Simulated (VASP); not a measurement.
# CoO (Fm-3m) in VASP: a series of runs, part 2 of 2

VASP 6.6.1.

## Step 3: Relaxation of cell and atoms, PBE+U, collinear spin, ferromagnetic start

This run uses another cell than the first one, of 9.68 Å³/atom, 1.014 times its volume.

Input file INCAR:

```
SYSTEM = CoO
PREC = Accurate
ENCUT = 600
EDIFF = 1E-6
ISMEAR = 0
SIGMA = 0.03
LREAL = .FALSE.
LASPH = .TRUE.
NELM = 150
ALGO = Normal
ISIF = 3
LWAVE = .FALSE.
LCHARG = .FALSE.
ISPIN = 2
MAGMOM = 3 0
LORBIT = 11
LMAXMIX = 4
LDAU = .TRUE.
LDAUTYPE = 2
LDAUL = 2 -1
LDAUU = 3.32 0
LDAUJ = 0 0
LDAUPRINT = 1
GGA = PE
IBRION = 2
NSW = 90
EDIFFG = -0.01
AMIX = 0.2
BMIX = 1E-4
AMIX_MAG = 0.8
BMIX_MAG = 1E-4
```

Input file KPOINTS:

```
Automatic mesh
0
G
  12 12 12
  0 0 0
```

Input file POSCAR:

```
CoO
1.0
    0.0000000000      2.1315000000      2.1315000000
    2.1315000000      0.0000000000      2.1315000000
    2.1315000000      2.1315000000      0.0000000000
Co O
1 1
Direct
    0.0000000000      0.0000000000      0.0000000000
    0.5000000000      0.5000000000      0.5000000000
```

Potentials or basis: VASP PAW PBE potentials, release 64 (Co, O).

Started as:

```
> cat potpaw_PBE.64/Co/POTCAR potpaw_PBE.64/O/POTCAR > POTCAR
> mpirun -np 1 vasp_std > vasp.out
```

Run time: 49 s. Hardware: 1 thread of Intel Xeon Platinum 8488C (Sapphire Rapids), shared host; peak memory 0.18 GiB.

Results (log left out):

| Property | Result |
| --- | --- |
| Free energy | -11.2941 eV |
| Relaxed volume | 9.55 Å³/atom |
| Relaxed cell | a = 3.001 Å, b = 3.001 Å, c = 3.001 Å, α = 60.00°, β = 60.00°, γ = 60.00° |
| Space group after relaxing (to 0.05 Å) | Fm-3m (No. 225) |
| Energy gained by relaxing | 1.0 meV/atom |
| Ionic steps | 3 |
| Pressure after relaxing | 0.0 GPa |
| Band gap on the k mesh | none (metal or under the smearing width) |
| Net moment | 3.00 μB per cell |
| Site moments | Co +2.73; O +0.26 μB |
| Valence electrons inside the program's atomic spheres | Co 7.82; O 5.00 |

The path:
```
step  energy change (eV)  largest force (eV/Å)  pressure (GPa)  volume (Å³)
   1              0.0000                0.0000           -2.40        19.37
   2             -0.0014                0.0000            1.44        18.96
   3             -0.0020                0.0000           -0.05        19.11
```

Final structure:
```yaml
crystal:
  lattice:
    - [0.00000, 2.12187, 2.12187]
    - [2.12187, 0.00000, 2.12187]
    - [2.12187, 2.12187, 0.00000]
  atoms:
    - { symbol: Co, position: [0.00000, 0.00000, 0.00000] }
    - { symbol: O, position: [0.50000, 0.50000, 0.50000] }
```

Levels at points of the mesh, in eV from the Fermi level:
Spin up:
| k point | band 6 | band 7 | band 8 | band 9 | band 10 | band 11 | band 12 | band 13 |
| --- | --- | --- | --- | --- | --- | --- | --- | --- |
| (0.00, 0.00, 0.00) | -4.19 | -2.45 | -2.45 | -2.45 | 1.65 | 17.48 | 17.81 | 17.81 |
| (0.50, 0.00, 0.00) | -3.55 | -2.63 | -0.14 | -0.14 | 5.67 | 10.01 | 14.03 | 14.03 |
| (0.50, 0.50, 0.00) | -3.70 | -3.70 | -3.26 | -3.26 | 6.43 | 10.55 | 11.45 | 16.46 |
Spin down:
```csv
k point,band 4,band 5,band 6,band 7,band 8,band 9
"(0.00, 0.00, 0.00)",-1.95,-1.16,-1.16,-1.16,1.74,1.74
"(0.50, 0.00, 0.00)",-3.81,-0.11,-0.11,0.21,4.17,4.17
"(0.50, 0.50, 0.00)",-3.23,-2.24,0.05,0.05,2.24,2.66
```

Eigenvalues of the final occupation matrices:
| site | spin | trace | eigenvalues |
| --- | --- | --- | --- |
| site 1 d | 1 | 4.93 | 0.97 0.97 0.97 1.01 1.01 |
| site 1 d | 2 | 2.24 | 0.14 0.14 0.65 0.65 0.65 |

Caveat: a cell with one magnetic atom can't hold antiferromagnetic order, which such compounds often take.

## Step 4: Relaxation of cell and atoms, PBE+U, collinear spin, ferromagnetic start

INCAR, as its differences from that of step 3:

```diff
@@ -3,3 +3,3 @@
 ENCUT = 600
-EDIFF = 1E-6
+EDIFF = 1E-7
 ISMEAR = 0
@@ -26,3 +26,3 @@
 NSW = 90
-EDIFFG = -0.01
+EDIFFG = -0.005
 AMIX = 0.2
```

KPOINTS is that of step 3.

Input file POSCAR:

```
CoO                                     
1.0
    0.0000000000      2.1218731835      2.1218731835
    2.1218731835     -0.0000000000      2.1218731835
    2.1218731835      2.1218731835      0.0000000000
  Co              O             
     1     1
Direct
     0.0000000000000000    0.0000000000000000    0.0000000000000000
     0.5000000000000000    0.5000000000000000    0.5000000000000000
```

Started as:

```
> cat potpaw_PBE.64/Co/POTCAR potpaw_PBE.64/O/POTCAR > POTCAR
> mpirun -np 1 vasp_std > vasp.out
```

Run time: 25 s. Hardware: 1 thread of Intel Xeon Platinum 8488C (Sapphire Rapids), shared host; peak memory 0.17 GiB.

Results (log left out):

```
Free energy                                           : -11.2935 eV
Pressure after relaxing                               : 0.0 GPa
Band gap on the k mesh                                : none (metal or under the smearing width)
Net moment                                            : 3.00 μB per cell
Site moments                                          : Co +2.73; O +0.26 μB
Valence electrons inside the program's atomic spheres : Co 7.82; O 5.00
```

Final structure:
```cif
data_structure
_symmetry_space_group_name_H-M 'P 1'
_symmetry_Int_Tables_number 1
_cell_length_a 3.0008
_cell_length_b 3.0008
_cell_length_c 3.0008
_cell_angle_alpha 60.000
_cell_angle_beta 60.000
_cell_angle_gamma 60.000
_cell_volume 19.11
loop_
_atom_site_label
_atom_site_type_symbol
_atom_site_fract_x
_atom_site_fract_y
_atom_site_fract_z
_atom_site_occupancy
Co1 Co 0.00000 0.00000 0.00000 1
O1 O 0.50000 0.50000 0.50000 1
```

Levels at points of the mesh, in eV from the Fermi level:
Spin up:
| k point | band 5 | band 6 | band 7 | band 8 | band 9 | band 10 | band 11 | band 12 | band 13 |
| --- | --- | --- | --- | --- | --- | --- | --- | --- | --- |
| (0.00, 0.00, 0.00) | -4.19 | -4.19 | -2.45 | -2.45 | -2.45 | 1.65 | 17.48 | 17.81 | 17.81 |
| (0.50, 0.00, 0.00) | -3.55 | -3.55 | -2.63 | -0.14 | -0.14 | 5.67 | 10.01 | 14.03 | 14.03 |
| (0.50, 0.50, 0.00) | -3.70 | -3.70 | -3.70 | -3.26 | -3.26 | 6.43 | 10.55 | 11.45 | 16.46 |
Spin down:
```tsv
k point	band 3	band 4	band 5	band 6	band 7	band 8	band 9	band 10
(0.00, 0.00, 0.00)	-1.95	-1.95	-1.16	-1.16	-1.16	1.74	1.74	2.17
(0.50, 0.00, 0.00)	-3.81	-3.81	-0.11	-0.11	0.21	4.17	4.17	5.92
(0.50, 0.50, 0.00)	-3.23	-3.23	-2.24	0.05	0.05	2.24	2.66	7.37
```

Eigenvalues of the final occupation matrices:
| site | spin | trace | eigenvalues |
| --- | --- | --- | --- |
| site 1 d | 1 | 4.93 | 0.97 0.97 0.97 1.01 1.01 |
| site 1 d | 2 | 2.24 | 0.14 0.14 0.65 0.65 0.65 |

Caveat: the relaxation stopped at its first step, so nothing moved; a cell with one magnetic atom can't hold antiferromagnetic order, which such compounds often take.

## Step 5: Band structure, PBE+U, collinear spin, ferromagnetic start

Input file INCAR:

```
SYSTEM = CoO
PREC = Accurate
ENCUT = 520
EDIFF = 1E-6
ISMEAR = 0
SIGMA = 0.03
LREAL = .False.
LASPH = .True.
NELM = 150
ALGO = Normal
ISIF = 2
LWAVE = .False.
LCHARG = .False.
ISPIN = 2
MAGMOM = 3 0
LORBIT = 11
LMAXMIX = 4
LDAU = .True.
LDAUTYPE = 2
LDAUL = 2 -1
LDAUU = 3.32 0
LDAUJ = 0 0
LDAUPRINT = 1
GGA = PE
NBANDS = 18
AMIX = 0.2
BMIX = 1E-4
AMIX_MAG = 0.8
BMIX_MAG = 1E-4
ICORELEVEL = 1
```

Input file KPOINTS:

```
regular mesh
0
Gamma
  12 12 12
  0 0 0
```

POSCAR, as its differences from that of step 4:

```diff
@@ -3,3 +3,3 @@
     0.0000000000      2.1218731835      2.1218731835
-    2.1218731835     -0.0000000000      2.1218731835
+    2.1218731835      0.0000000000      2.1218731835
     2.1218731835      2.1218731835      0.0000000000
```

Input file KPOINTS_OPT:

```
explicit points
159
Reciprocal
 0.0000000000  0.0000000000  0.0000000000 1
 0.0357142857  0.0000000000  0.0357142857 1
 0.0714285714  0.0000000000  0.0714285714 1
 0.1071428571  0.0000000000  0.1071428571 1
 0.1428571429  0.0000000000  0.1428571429 1
 0.1785714286  0.0000000000  0.1785714286 1
[... 151 lines left out ...]
 0.4250000000  0.0000000000  0.4250000000 1
 0.4500000000  0.0000000000  0.4500000000 1
```

Started as:

```
> cat potpaw_PBE.64/Co/POTCAR potpaw_PBE.64/O/POTCAR > POTCAR
> mpirun -np 1 vasp_std > vasp.out
```

Run time: 64 s. Hardware: 1 thread of Intel Xeon Platinum 8488C (Sapphire Rapids), shared host; peak memory 0.2 GiB.

It converged, with:

```
Free energy                                           : -11.2913 eV
Pressure                                              : 0.3 GPa
Band gap along the path                               : none (metal or under the smearing width)
Net moment                                            : 3.00 μB per cell
Site moments                                          : Co +2.73; O +0.26 μB
Valence electrons inside the program's atomic spheres : Co 7.82; O 5.01
```

Levels at the corners of the path, in eV from the Fermi level:
Spin up:
| point | band 6 | band 7 | band 8 | band 9 | band 10 | band 11 | band 12 | band 13 |
| --- | --- | --- | --- | --- | --- | --- | --- | --- |
| Γ | -4.19 | -2.45 | -2.45 | -2.45 | 1.65 | 17.48 | 17.81 | 17.81 |
| X | -3.70 | -3.70 | -3.26 | -3.26 | 6.42 | 10.55 | 11.45 | 16.46 |
| X | -3.70 | -3.70 | -3.26 | -3.26 | 6.42 | 10.55 | 11.45 | 16.46 |
| W | -3.26 | -3.03 | -3.03 | -1.90 | 8.70 | 10.49 | 10.49 | 13.32 |
| W | -3.26 | -3.03 | -3.03 | -1.90 | 8.70 | 10.49 | 10.49 | 13.32 |
| K | -3.37 | -2.89 | -2.80 | -1.68 | 8.02 | 10.06 | 10.44 | 15.74 |
| K | -3.37 | -2.89 | -2.80 | -1.68 | 8.02 | 10.06 | 10.44 | 15.74 |
| Γ | -4.19 | -2.45 | -2.45 | -2.45 | 1.65 | 17.48 | 17.81 | 17.81 |
| Γ | -4.19 | -2.45 | -2.45 | -2.45 | 1.65 | 17.48 | 17.81 | 17.81 |
| L | -3.55 | -2.63 | -0.14 | -0.14 | 5.67 | 10.01 | 14.03 | 14.03 |
| L | -3.55 | -2.63 | -0.14 | -0.14 | 5.67 | 10.01 | 14.03 | 14.03 |
| U | -3.37 | -2.89 | -2.80 | -1.68 | 8.02 | 10.06 | 10.44 | 15.74 |
| U | -3.37 | -2.89 | -2.80 | -1.68 | 8.02 | 10.06 | 10.44 | 15.74 |
| W | -3.26 | -3.03 | -3.03 | -1.90 | 8.70 | 10.49 | 10.49 | 13.32 |
| W | -3.26 | -3.03 | -3.03 | -1.90 | 8.70 | 10.49 | 10.49 | 13.32 |
| L | -3.55 | -2.63 | -0.14 | -0.14 | 5.67 | 10.01 | 14.03 | 14.03 |
| L | -3.55 | -2.63 | -0.14 | -0.14 | 5.67 | 10.01 | 14.03 | 14.03 |
| K | -3.37 | -2.89 | -2.80 | -1.68 | 8.02 | 10.06 | 10.44 | 15.74 |
| U | -3.37 | -2.89 | -2.80 | -1.68 | 8.02 | 10.06 | 10.44 | 15.74 |
| X | -3.70 | -3.70 | -3.26 | -3.26 | 6.42 | 10.55 | 11.45 | 16.46 |
Spin down:
| point | band 4 | band 5 | band 6 | band 7 | band 8 | band 9 |
| --- | --- | --- | --- | --- | --- | --- |
| Γ | -1.95 | -1.16 | -1.16 | -1.16 | 1.74 | 1.74 |
| X | -3.23 | -2.24 | 0.05 | 0.05 | 2.24 | 2.66 |
| X | -3.23 | -2.24 | 0.05 | 0.05 | 2.24 | 2.66 |
| W | -4.27 | -0.36 | -0.36 | 0.05 | 2.57 | 3.18 |
| W | -4.27 | -0.36 | -0.36 | 0.05 | 2.57 | 3.18 |
| K | -3.53 | -0.94 | -0.10 | 0.12 | 2.77 | 3.17 |
| K | -3.53 | -0.94 | -0.10 | 0.12 | 2.77 | 3.17 |
| Γ | -1.95 | -1.16 | -1.16 | -1.16 | 1.74 | 1.74 |
| Γ | -1.95 | -1.16 | -1.16 | -1.16 | 1.74 | 1.74 |
| L | -3.81 | -0.11 | -0.11 | 0.21 | 4.17 | 4.17 |
| L | -3.81 | -0.11 | -0.11 | 0.21 | 4.17 | 4.17 |
| U | -3.53 | -0.94 | -0.10 | 0.12 | 2.77 | 3.17 |
| U | -3.53 | -0.94 | -0.10 | 0.12 | 2.77 | 3.17 |
| W | -4.27 | -0.36 | -0.36 | 0.05 | 2.57 | 3.18 |
| W | -4.27 | -0.36 | -0.36 | 0.05 | 2.57 | 3.18 |
| L | -3.81 | -0.11 | -0.11 | 0.21 | 4.17 | 4.17 |
| L | -3.81 | -0.11 | -0.11 | 0.21 | 4.17 | 4.17 |
| K | -3.53 | -0.94 | -0.10 | 0.12 | 2.77 | 3.17 |
| U | -3.53 | -0.94 | -0.10 | 0.12 | 2.77 | 3.17 |
| X | -3.23 | -2.24 | 0.05 | 0.05 | 2.24 | 2.66 |

Eigenvalues of the final occupation matrices:
| site | spin | trace | eigenvalues |
| --- | --- | --- | --- |
| site 1 d | 1 | 4.93 | 0.97 0.97 0.97 1.01 1.01 |
| site 1 d | 2 | 2.24 | 0.14 0.14 0.65 0.65 0.65 |

Core levels (eV, on the scale of the bands):
```csv
atom,levels
1 Co,"1s -7578.0, 2s -884.1, 2p -755.1, 3s -87.5, 3p -50.8"
2 O,1s -498.2
```

Caveat: a cell with one magnetic atom can't hold antiferromagnetic order, which such compounds often take. The state reached can hang on the start; a lower one may exist.
